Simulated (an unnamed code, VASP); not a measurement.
# One calculation of Fe, two programs

```
Fe
1.0
    -1.34982    1.34982    1.34982
     1.34982   -1.34982    1.34982
     1.34982    1.34982   -1.34982
Fe
1
Direct
  0.00000 0.00000 0.00000
```

Alike in both runs: task single point; functional LDA; k mesh 10 × 10 × 10; occupations fermi-dirac, width 0.1 eV; no spin polarisation.

|  | VASP | unnamed code |
| --- | --- | --- |
| version | VASP 6.6.1 | unnamed code |
| potentials or method | VASP PAW LDA potentials, release 64 (Fe) | plane waves (420 eV) with PAW, scalar-relativistic |
| plane-wave cutoff (eV) | 520 | 420 |
| valence electrons in the cell | 8 | 16 |

The unnamed code gave:

* pressure (GPa): 0.2

Problem. What did VASP give for the same quantities?

Solution. Pressure (GPa): -0.1.

The two sets of potentials don't hold the same shells in valence. The unnamed code warned: «pseudo_functional_mismatch».

Caveats: the run has no spin polarisation. Spin polarisation is off, so any magnetic state and its effect on volume and gap are missing.

How long it took:

- unnamed code: 0.37 s of wall time on 2 threads of an Arm Neoverse V2, started by `dft run input.yaml --threads 2 --pin off --max-ram 5120MiB --backend cpu --events-out ev --progress --plain --runs-dir out`.

Each run was timed once on a host shared with other jobs, which can slow it. A time includes anything else that the run computed. The unnamed code was a development build.
